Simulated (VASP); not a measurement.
# Shielding tensors and field gradients of HfO2, part 2 of 7

Wanted: the shieldings and field gradients at the nuclei of HfO2. The cell is of the fluorite type, one of the forms listed for this formula, which need not be the common one. The start is a cell from a database of measured crystal structures.

VASP 6.6.1, plane waves and PAW; the level of theory is named at each step.

So far. Step 2 (Ground state): The cell has a gap of 3.71 eV on this mesh and a pressure of -3.7 GPa, which holds the misfit of the given cell and coordinates with this functional, and any error of cutoff, mesh and data sets. Spin-orbit coupling is left out, which can shift or reorder these edges.

**3. Shielding tensors**

This step: chemical shifts by linear response (GIPAW), PBE; plane waves and PAW (Hf_sv_GW, O) (VASP 6.6.1).

LCHIMAG computes the induced currents by linear response. It needs tightly converged orbitals and a cutoff well above the default; LEFG adds the field gradients at no cost.

Input file INCAR:

```
SYSTEM = HfO2
PREC = Accurate
ENCUT = 560
EDIFF = 1E-09
NELM = 100
ISMEAR = 0
SIGMA = 0.01
LREAL = .FALSE.
ALGO = Normal
GGA = PE
NBANDS = 18
LASPH = .TRUE.
LWAVE = .FALSE.
LCHARG = .FALSE.
KPAR = 2
LCHIMAG = .TRUE.
LEFG = .TRUE.
DQ = 0.001
ICHIBARE = 1
LNMR_SYM_RED = .TRUE.
```

Input file POSCAR:

```
HfO2
1.0
    0.0000000000      2.5575000000      2.5575000000
    2.5575000000      0.0000000000      2.5575000000
    2.5575000000      2.5575000000      0.0000000000
Hf O
1 2
Direct
    0.0000000000      0.0000000000      0.0000000000
    0.7500000000      0.7500000000      0.7500000000
    0.2500000000      0.2500000000      0.2500000000
```

Input file KPOINTS:

```
Automatic mesh
0
Gamma
8 8 8
0 0 0
```

Potentials, in the order of the species: Hf_sv_GW and O (PBE family, release 64).

Run with:

```sh
> mpirun -np 2 vasp_std
```

The program printed:

```text
[... set-up lines as in an earlier step ...]
 entering main loop
       N       E                     dE             d eps       ncg     rms          rms(c)
DAV:   1     0.155820590354E+03    0.15582E+03   -0.14974E+04  1044   0.140E+03
DAV:   2    -0.332888440154E+02   -0.18911E+03   -0.18520E+03  1382   0.324E+02
DAV:   3    -0.402846838412E+02   -0.69958E+01   -0.69781E+01  1212   0.666E+01
DAV:   4    -0.403120412807E+02   -0.27357E-01   -0.27347E-01  1450   0.480E+00
DAV:   5    -0.403121402270E+02   -0.98946E-04   -0.98939E-04  1244   0.267E-01    0.570E+01
DAV:   6    -0.332029324922E+02    0.71092E+01   -0.26774E+01  1108   0.354E+01    0.541E+01
DAV:   7    -0.330264813068E+02    0.17645E+00   -0.79753E-01  1184   0.732E+00    0.587E+01
DAV:   8    -0.337323770153E+02   -0.70590E+00   -0.85810E-01  1136   0.852E+00    0.161E+02
DAV:   9    -0.329500804253E+02    0.78230E+00   -0.18612E+00  1080   0.127E+01    0.670E-01
DAV:  10    -0.329524169476E+02   -0.23365E-02   -0.19667E-02  1274   0.120E+00    0.650E+00
DAV:  11    -0.329525639305E+02   -0.14698E-03   -0.99037E-04  1208   0.260E-01    0.244E+00
DAV:  12    -0.329525821812E+02   -0.18251E-04   -0.19819E-04  1250   0.973E-02    0.778E-01
DAV:  13    -0.329525969733E+02   -0.14792E-04   -0.34255E-05  1108   0.369E-02    0.127E-01
DAV:  14    -0.329525971969E+02   -0.22360E-06   -0.84656E-06  1254   0.181E-02    0.360E-02
DAV:  15    -0.329525972216E+02   -0.24665E-07   -0.44166E-07  1206   0.488E-03    0.349E-02
DAV:  16    -0.329525972359E+02   -0.14359E-07   -0.83794E-08  1198   0.193E-03    0.385E-03
DAV:  17    -0.329525972425E+02   -0.65475E-08   -0.16022E-09  1224   0.277E-04    0.238E-03
DAV:  18    -0.329525972429E+02   -0.40109E-09   -0.35715E-10   780   0.136E-04
ion   1
     0.0000000    -0.0000000    -0.0000000     0.0000000     0.0000000    -0.0000000
     0.0000654    -0.0000000    -0.0000000     0.0000000     0.0000000    -0.0000000
     0.0000901    -0.0000000    -0.0000000     0.0000000     0.0000000    -0.0000000
     0.0001241    -0.0000000    -0.0000000     0.0000000     0.0000000    -0.0000000
     0.0001709    -0.0000000    -0.0000000     0.0000000     0.0000000    -0.0000000

     0.0000000    -0.0000000    -0.0000000     0.0000000     0.0000000    -0.0000000
     0.0000654    -0.0000000    -0.0000000     0.0000000     0.0000000    -0.0000000
     0.0000901    -0.0000000    -0.0000000     0.0000000     0.0000000    -0.0000000
     0.0001241    -0.0000000    -0.0000000     0.0000000     0.0000000    -0.0000000
     0.0001709    -0.0000000    -0.0000000     0.0000000     0.0000000    -0.0000000

ion   2
     0.0000000     0.0000000    -0.0000000    -0.0000000    -0.0000000    -0.0000000
     0.0000293     0.0000000    -0.0000000    -0.0000000    -0.0000000    -0.0000000
     0.0000403     0.0000000    -0.0000000    -0.0000000    -0.0000000    -0.0000000
     0.0000555     0.0000000    -0.0000000    -0.0000000    -0.0000000    -0.0000000
     0.0000765     0.0000000    -0.0000000    -0.0000000    -0.0000000    -0.0000000

     0.0000000     0.0000000    -0.0000000    -0.0000000    -0.0000000    -0.0000000
     0.0000293     0.0000000    -0.0000000    -0.0000000    -0.0000000    -0.0000000
     0.0000403     0.0000000    -0.0000000    -0.0000000    -0.0000000    -0.0000000
     0.0000555     0.0000000    -0.0000000    -0.0000000    -0.0000000    -0.0000000
     0.0000765     0.0000000    -0.0000000    -0.0000000    -0.0000000    -0.0000000

ion   3
     0.0000000     0.0000000    -0.0000000     0.0000000     0.0000000    -0.0000000
     0.0000293     0.0000000    -0.0000000     0.0000000     0.0000000    -0.0000000
     0.0000403     0.0000000    -0.0000000     0.0000000     0.0000000    -0.0000000
     0.0000555     0.0000000    -0.0000000     0.0000000     0.0000000    -0.0000000
     0.0000765     0.0000000    -0.0000000     0.0000000     0.0000000    -0.0000000

     0.0000000     0.0000000    -0.0000000     0.0000000     0.0000000    -0.0000000
     0.0000293     0.0000000    -0.0000000     0.0000000     0.0000000    -0.0000000
     0.0000403     0.0000000    -0.0000000     0.0000000     0.0000000    -0.0000000
     0.0000555     0.0000000    -0.0000000     0.0000000     0.0000000    -0.0000000
     0.0000765     0.0000000    -0.0000000     0.0000000     0.0000000    -0.0000000

   1 F= -.32952597E+02 E0= -.32952597E+02  d E =0.000000E+00
DAV:   1    -0.244154928979E+03   -0.24415E+03    0.00000E+00     0   0.000E+00
DAV:   2    -0.244154928979E+03    0.00000E+00    0.00000E+00     0   0.000E+00
BDIR= 1  IDIR= 2  IQ= -1
DAV:   1    -0.488302104927E+03   -0.48830E+03   -0.23617E-02  1046   0.114E+00
DAV:   2    -0.488302202127E+03   -0.97200E-04   -0.97200E-04  1276   0.236E-01
DAV:   3    -0.488302202439E+03   -0.31227E-06   -0.31226E-06  1246   0.127E-02
DAV:   4    -0.488302202442E+03   -0.25730E-08   -0.26348E-08  1324   0.991E-04
DAV:   5    -0.488302202442E+03   -0.11210E-09   -0.22699E-10   990   0.843E-05
       N       E                     dE             d eps       ncg     rms
RMM:   1    -0.922919102183E+02   -0.92292E+02   -0.13043E+02  1680   0.546E+01
RMM:   2    -0.958449815093E+02   -0.35531E+01   -0.57822E+00  1974   0.926E+00
RMM:   3    -0.961206093879E+02   -0.27563E+00   -0.38602E-01  1987   0.188E+00
RMM:   4    -0.961380709952E+02   -0.17462E-01   -0.46351E-02  2028   0.495E-01
RMM:   5    -0.961394104283E+02   -0.13394E-02   -0.20765E-03  2013   0.114E-01
RMM:   6    -0.961395011620E+02   -0.90734E-04   -0.27354E-04  1919   0.330E-02
RMM:   7    -0.961395057518E+02   -0.45899E-05   -0.56718E-06  1659   0.630E-03
RMM:   8    -0.961395059602E+02   -0.20839E-06   -0.54035E-07  1569   0.174E-03
RMM:   9    -0.961395059758E+02   -0.15613E-07   -0.24094E-08  1466   0.442E-04
RMM:  10    -0.961395059769E+02   -0.10775E-08   -0.22661E-09  1289   0.147E-04
RMM:  11    -0.961395059770E+02   -0.11762E-09   -0.18602E-10  1071   0.684E-05
BDIR= 1  IDIR= 2  IQ=  0
DAV:   1    -0.488309839993E+03   -0.48831E+03   -0.43702E-11   574   0.522E-05
DAV:   2    -0.488309839993E+03   -0.30582E-10   -0.27895E-12   556   0.131E-05
       N       E                     dE             d eps       ncg     rms
RMM:   1    -0.922871089740E+02   -0.92287E+02   -0.13039E+02  1681   0.546E+01
RMM:   2    -0.958380926329E+02   -0.35510E+01   -0.57857E+00  1974   0.926E+00
RMM:   3    -0.961143055025E+02   -0.27621E+00   -0.38709E-01  1983   0.188E+00
RMM:   4    -0.961317487523E+02   -0.17443E-01   -0.46185E-02  2008   0.495E-01
RMM:   5    -0.961330860939E+02   -0.13373E-02   -0.20777E-03  1987   0.114E-01
RMM:   6    -0.961331770617E+02   -0.90968E-04   -0.27390E-04  1866   0.330E-02
[...]
N       E                     dE             d eps       ncg     rms
RMM:   1    -0.885754207490E+02   -0.88575E+02   -0.10342E+02  1663   0.524E+01
RMM:   2    -0.920107321058E+02   -0.34353E+01   -0.75768E+00  1981   0.940E+00
RMM:   3    -0.922946729857E+02   -0.28394E+00   -0.39910E-01  2022   0.191E+00
RMM:   4    -0.923084441786E+02   -0.13771E-01   -0.31400E-02  2048   0.482E-01
RMM:   5    -0.923094506645E+02   -0.10065E-02   -0.14698E-03  2062   0.113E-01
RMM:   6    -0.923095121953E+02   -0.61531E-04   -0.17441E-04  1968   0.317E-02
RMM:   7    -0.923095163784E+02   -0.41831E-05   -0.47251E-06  1677   0.650E-03
RMM:   8    -0.923095165911E+02   -0.21263E-06   -0.58443E-07  1627   0.185E-03
RMM:   9    -0.923095166089E+02   -0.17856E-07   -0.21690E-08  1541   0.448E-04
RMM:  10    -0.923095166100E+02   -0.10430E-08   -0.24130E-09  1374   0.149E-04
RMM:  11    -0.923095166101E+02   -0.12659E-09   -0.16705E-10  1083   0.645E-05
BDIR= 3  IDIR= 1  IQ=  0
DAV:   1    -0.488309839993E+03   -0.48831E+03   -0.43606E-11   574   0.522E-05
DAV:   2    -0.488309839993E+03    0.15007E-10   -0.68263E-12   556   0.131E-05
       N       E                     dE             d eps       ncg     rms
RMM:   1    -0.885741727433E+02   -0.88574E+02   -0.10340E+02  1664   0.524E+01
RMM:   2    -0.920097546512E+02   -0.34356E+01   -0.75858E+00  1981   0.940E+00
RMM:   3    -0.922939719787E+02   -0.28422E+00   -0.39922E-01  2016   0.191E+00
RMM:   4    -0.923077565670E+02   -0.13785E-01   -0.31471E-02  2032   0.482E-01
RMM:   5    -0.923087643012E+02   -0.10077E-02   -0.14720E-03  2018   0.113E-01
RMM:   6    -0.923088258952E+02   -0.61594E-04   -0.17443E-04  1918   0.317E-02
RMM:   7    -0.923088300669E+02   -0.41716E-05   -0.46909E-06  1627   0.648E-03
RMM:   8    -0.923088302703E+02   -0.20347E-06   -0.52327E-07  1567   0.183E-03
RMM:   9    -0.923088302905E+02   -0.20176E-07   -0.23675E-08  1494   0.471E-04
RMM:  10    -0.923088302918E+02   -0.12678E-08   -0.30517E-09  1312   0.158E-04
RMM:  11    -0.923088302919E+02   -0.14590E-09   -0.18614E-10  1037   0.662E-05
BDIR= 3  IDIR= 1  IQ=  1
DAV:   1    -0.488301017191E+03   -0.48830E+03   -0.25051E-02  1050   0.114E+00
DAV:   2    -0.488301120299E+03   -0.10311E-03   -0.10311E-03  1206   0.240E-01
DAV:   3    -0.488301120765E+03   -0.46588E-06   -0.46575E-06  1282   0.152E-02
DAV:   4    -0.488301120768E+03   -0.31193E-08   -0.31742E-08  1262   0.109E-03
DAV:   5    -0.488301120768E+03   -0.56161E-10   -0.33040E-10  1056   0.944E-05
       N       E                     dE             d eps       ncg     rms
RMM:   1    -0.885725708899E+02   -0.88573E+02   -0.10338E+02  1664   0.524E+01
RMM:   2    -0.920082811817E+02   -0.34357E+01   -0.75938E+00  1982   0.940E+00
RMM:   3    -0.922927745964E+02   -0.28449E+00   -0.39932E-01  2023   0.191E+00
RMM:   4    -0.923065886055E+02   -0.13814E-01   -0.31685E-02  2049   0.482E-01
RMM:   5    -0.923075853144E+02   -0.99671E-03   -0.14588E-03  2062   0.113E-01
RMM:   6    -0.923076465935E+02   -0.61279E-04   -0.17519E-04  1970   0.316E-02
RMM:   7    -0.923076507876E+02   -0.41941E-05   -0.46832E-06  1676   0.648E-03
RMM:   8    -0.923076510003E+02   -0.21275E-06   -0.58550E-07  1630   0.185E-03
RMM:   9    -0.923076510183E+02   -0.17919E-07   -0.21566E-08  1546   0.449E-04
RMM:  10    -0.923076510193E+02   -0.10436E-08   -0.24394E-09  1375   0.149E-04
RMM:  11    -0.923076510194E+02   -0.12705E-09   -0.16648E-10  1080   0.646E-05
BDIR= 3  IDIR= 2  IQ= -1
DAV:   1    -0.488302104927E+03   -0.48830E+03   -0.23617E-02  1046   0.114E+00
DAV:   2    -0.488302202127E+03   -0.97200E-04   -0.97200E-04  1276   0.236E-01
DAV:   3    -0.488302202439E+03   -0.31229E-06   -0.31226E-06  1246   0.127E-02
DAV:   4    -0.488302202442E+03   -0.26245E-08   -0.26347E-08  1324   0.991E-04
DAV:   5    -0.488302202442E+03   -0.28990E-10   -0.22729E-10   990   0.843E-05
       N       E                     dE             d eps       ncg     rms
RMM:   1    -0.916931294386E+02   -0.91693E+02   -0.11966E+02  1694   0.534E+01
RMM:   2    -0.953761851081E+02   -0.36831E+01   -0.81161E+00  1963   0.953E+00
RMM:   3    -0.956677039054E+02   -0.29152E+00   -0.41966E-01  1989   0.194E+00
RMM:   4    -0.956830881019E+02   -0.15384E-01   -0.38362E-02  2038   0.506E-01
RMM:   5    -0.956842600126E+02   -0.11719E-02   -0.17696E-03  2025   0.115E-01
RMM:   6    -0.956843337799E+02   -0.73767E-04   -0.22379E-04  1952   0.325E-02
RMM:   7    -0.956843379259E+02   -0.41459E-05   -0.45708E-06  1662   0.617E-03
RMM:   8    -0.956843381047E+02   -0.17882E-06   -0.45594E-07  1614   0.172E-03
RMM:   9    -0.956843381207E+02   -0.16036E-07   -0.23154E-08  1506   0.446E-04
RMM:  10    -0.956843381219E+02   -0.11336E-08   -0.24859E-09  1334   0.146E-04
RMM:  11    -0.956843381220E+02   -0.12768E-09   -0.19378E-10  1050   0.650E-05
BDIR= 3  IDIR= 2  IQ=  0
DAV:   1    -0.488309839993E+03   -0.48831E+03   -0.46231E-11   574   0.522E-05
DAV:   2    -0.488309839993E+03   -0.89244E-10   -0.38863E-12   556   0.131E-05
       N       E                     dE             d eps       ncg     rms
RMM:   1    -0.916913602568E+02   -0.91691E+02   -0.11968E+02  1695   0.534E+01
RMM:   2    -0.953691973714E+02   -0.36778E+01   -0.80573E+00  1962   0.953E+00
RMM:   3    -0.956634624705E+02   -0.29427E+00   -0.42049E-01  1982   0.194E+00
RMM:   4    -0.956788045528E+02   -0.15342E-01   -0.37750E-02  2017   0.508E-01
RMM:   5    -0.956800530101E+02   -0.12485E-02   -0.19396E-03  1991   0.118E-01
RMM:   6    -0.956801326641E+02   -0.79654E-04   -0.22951E-04  1904   0.330E-02
RMM:   7    -0.956801372716E+02   -0.46076E-05   -0.49619E-06  1621   0.648E-03
RMM:   8    -0.956801374642E+02   -0.19255E-06   -0.52159E-07  1566   0.180E-03
RMM:   9    -0.956801374802E+02   -0.16031E-07   -0.21930E-08  1471   0.441E-04
RMM:  10    -0.956801374813E+02   -0.11108E-08   -0.25164E-09  1293   0.147E-04
RMM:  11    -0.956801374815E+02   -0.12814E-09   -0.19294E-10  1019   0.654E-05
BDIR= 3  IDIR= 2  IQ=  1
DAV:   1    -0.488317193662E+03   -0.48832E+03   -0.23592E-02  1046   0.114E+00
DAV:   2    -0.488317290840E+03   -0.97178E-04   -0.97178E-04  1276   0.236E-01
DAV:   3    -0.488317291161E+03   -0.32091E-06   -0.32092E-06  1284   0.128E-02
DAV:   4    -0.488317291163E+03   -0.22798E-08   -0.22812E-08  1284   0.935E-04
DAV:   5    -0.488317291163E+03    0.78444E-11   -0.23554E-10  1008   0.842E-05
       N       E                     dE             d eps       ncg     rms
RMM:   1    -0.916894544130E+02   -0.91689E+02   -0.11970E+02  1695   0.534E+01
RMM:   2    -0.953657333962E+02   -0.36763E+01   -0.80363E+00  1963   0.954E+00
RMM:   3    -0.956589992296E+02   -0.29327E+00   -0.41915E-01  1988   0.194E+00
RMM:   4    -0.956742910176E+02   -0.15292E-01   -0.37599E-02  2034   0.508E-01
RMM:   5    -0.956755334139E+02   -0.12424E-02   -0.19231E-03  2028   0.118E-01
RMM:   6    -0.956756127008E+02   -0.79287E-04   -0.22989E-04  1948   0.330E-02
RMM:   7    -0.956756173298E+02   -0.46291E-05   -0.49655E-06  1666   0.652E-03
RMM:   8    -0.956756175251E+02   -0.19524E-06   -0.53247E-07  1617   0.182E-03
RMM:   9    -0.956756175412E+02   -0.16158E-07   -0.22125E-08  1508   0.443E-04
RMM:  10    -0.956756175424E+02   -0.11190E-08   -0.25429E-09  1335   0.147E-04
RMM:  11    -0.956756175425E+02   -0.12766E-09   -0.18700E-10  1054   0.653E-05
       N       E                     dE             d eps       ncg     rms
RLQ:   1    -0.822377322805E+00   -0.82238E+00   -0.19165E+00  1686   0.682E+00
RLQ:   2    -0.862294969995E+00   -0.39918E-01   -0.65258E-02  1835   0.937E-01
RLQ:   3    -0.864459831622E+00   -0.21649E-02   -0.44965E-03  1768   0.168E-01
RLQ:   4    -0.864581261895E+00   -0.12143E-03   -0.22595E-04  1834   0.410E-02
RLQ:   5    -0.864589404480E+00   -0.81426E-05   -0.17618E-05  1713   0.996E-03
RLQ:   6    -0.864590006874E+00   -0.60239E-06   -0.12885E-06  1360   0.266E-03
RLQ:   7    -0.864590059917E+00   -0.53043E-07   -0.10618E-07  1298   0.708E-04
RLQ:   8    -0.864590064190E+00   -0.42731E-08   -0.88613E-09  1141   0.213E-04
RLQ:   9    -0.864590064604E+00   -0.41398E-09   -0.78803E-10   941   0.814E-05
```

It took 4.6 min on 2 MPI ranks of Intel Xeon Platinum 8259CL at 2.50GHz (Skylake/Cascade Lake), shared host; peak memory 0.48 GiB.

From OUTCAR (step 3):

```text
The static configuration has the point symmetry O_h .

 Found     29 irreducible k-points:

   ENCUT  =  560.0 eV  41.16 Ry    6.42 a.u.   6.98  6.98  6.98*2*pi/ulx,y,z

   NELECT =      24.0000    total number of electrons

  Total       -0.7639890     -0.7639890     -0.7639890     -0.0000000      0.0000000     -0.0000000
  in kB      -36.5864898    -36.5864898    -36.5864898     -0.0000000      0.0000000     -0.0000000
  external PRESSURE =     -36.5864898 kB  Pullay stress =       0.0000000 kB

  energy-cutoff  :      560.00
  volume of cell :       33.46
      direct lattice vectors                 reciprocal lattice vectors
     0.000000000  2.557500000  2.557500000    -0.195503421  0.195503421  0.195503421
     2.557500000  0.000000000  2.557500000     0.195503421 -0.195503421  0.195503421
     2.557500000  2.557500000  0.000000000     0.195503421  0.195503421 -0.195503421

 POSITION                                       TOTAL-FORCE (eV/Angst)
 -----------------------------------------------------------------------------------
      0.00000      0.00000      0.00000         0.000000     -0.000000     -0.000000
      3.83625      3.83625      3.83625        -0.000000      0.000000     -0.000000
      1.27875      1.27875      1.27875        -0.000000     -0.000000      0.000000
 -----------------------------------------------------------------------------------
    total drift:                                0.000000      0.000000      0.000000

 Electric field gradients after diagonalization (V/A^2)
 (convention: |V_zz| > |V_xx| > |V_yy|)
----------------------------------------------------------------------
 ion       V_xx      V_yy      V_zz     asymmetry (V_yy - V_xx)/ V_zz
----------------------------------------------------------------------
   1      -0.000    -0.000     0.001       0.000
   2       0.001     0.001    -0.002       0.000
   3       0.001     0.001    -0.002       0.000
----------------------------------------------------------------------

  ORBITAL MAGNETIC SUSCEPTIBILITY, excluding core contribution
 -------------------------------------------------------------
  Approximate magnetic susceptibility, pGv (10^-6 cm^3/mole)
     1        -13.406115          0.000000          0.000000
     2         -0.000000        -13.406115          0.000000
     3          0.000000         -0.000000        -13.406115
 -------------------------------------------------------------
  Approximate magnetic susceptibility, vGv (10^-6 cm^3/mole)
     1        -15.718291         -0.000000          0.000000
     2          0.000000        -15.718291          0.000000
     3          0.000000         -0.000000        -15.718291

  CSA tensor (J. Mason, Solid State Nucl. Magn. Reson. 2, 285 (1993))
  for chemical shielding  (including the isotropic core contribution)

  BDIR labels direction of applied magnetic field (i.e. B0)
  For BDIR==1, B0 along x-axis, etc.
  Induced field listed along cartesian directions for each BDIR
 ------------------------------------------------------------------------------------------
                 EXCLUDING G=0 CONTRIBUTION              INCLUDING G=0 CONTRIBUTION
 ------------------------------------------------------------------------------------------
  ion  BDIR            X           Y           Z                X           Y           Z
          (   iso_shield        span        skew ) (   iso_shield        span        skew )
 ------------------------------------------------------------------------------------------
    1     1    5061.4795     -0.0000     -0.0000        5071.9786     -0.0000     -0.0000
          2       0.0000   5061.4795      0.0000           0.0000   5071.9786      0.0000
          3       0.0000      0.0000   5061.4795          -0.0000      0.0000   5071.9786
          (    5061.4795      0.0000      0.0000 ) (    5071.9786      0.0000      0.0000 )

    2     1    -136.0765      0.0000     -0.0000        -125.5774      0.0000     -0.0000
          2      -0.0000   -136.0765      0.0000          -0.0000   -125.5774      0.0000
          3      -0.0000      0.0000   -136.0765          -0.0000      0.0000   -125.5774
          (    -136.0765      0.0000      0.0000 ) (    -125.5774      0.0000      0.0000 )

    3     1    -136.0765      0.0000     -0.0000        -125.5774      0.0000     -0.0000
          2      -0.0000   -136.0765      0.0000          -0.0000   -125.5774      0.0000
          3      -0.0000     -0.0000   -136.0765          -0.0000     -0.0000   -125.5774
          (    -136.0765      0.0000      0.0000 ) (    -125.5774      0.0000      0.0000 )
 ------------------------------------------------------------------------------------------

[... 6 parts as in an earlier step ...]

[... 1 further part left out ...]
```

Spin-orbit coupling is left out, which changes shieldings on and beside heavy atoms by much.

Numbers from this step:

* Fermi energy: 6.882 eV
* pressure: -3.659 GPa
* gap on the k-mesh: 3.710 eV
* least direct gap on the k-mesh: 3.710 eV

Valence and core; the G = 0 term is that of a spherical sample. NMR shielding, by row:

```csv
atom,isotropic shielding (ppm),span (ppm),skew,isotropic shielding without the G = 0 term (ppm)
Hf1,5072,0,-,5061
O2,-125.6,0,-,-136.1
O3,-125.6,0,-,-136.1
```

Ordered as |Vzz| ≥ |Vxx| ≥ |Vyy|, the program's way. Electric field gradients, by row:

```csv
atom,Vxx (V/Å²),Vyy (V/Å²),Vzz (V/Å²),asymmetry
Hf1,0,0,0.001,-
O2,0.001,0.001,-0.002,-
O3,0.001,0.001,-0.002,-
```

(Part 2 of 7 ends here.)

[Lines on the potential files, build, host, timing and source positions are cut from VASP's logs without a mark.]

[Logs are printed without paths, hosts, clocks, repeated set-up lines and the standing remarks that a program may print on its own settings, such as how far it seeks lower states.]

[Hosts, paths, dates, database ids (printed as entryN), source tags and the programs' standing remarks are cut or masked in the printed files.]
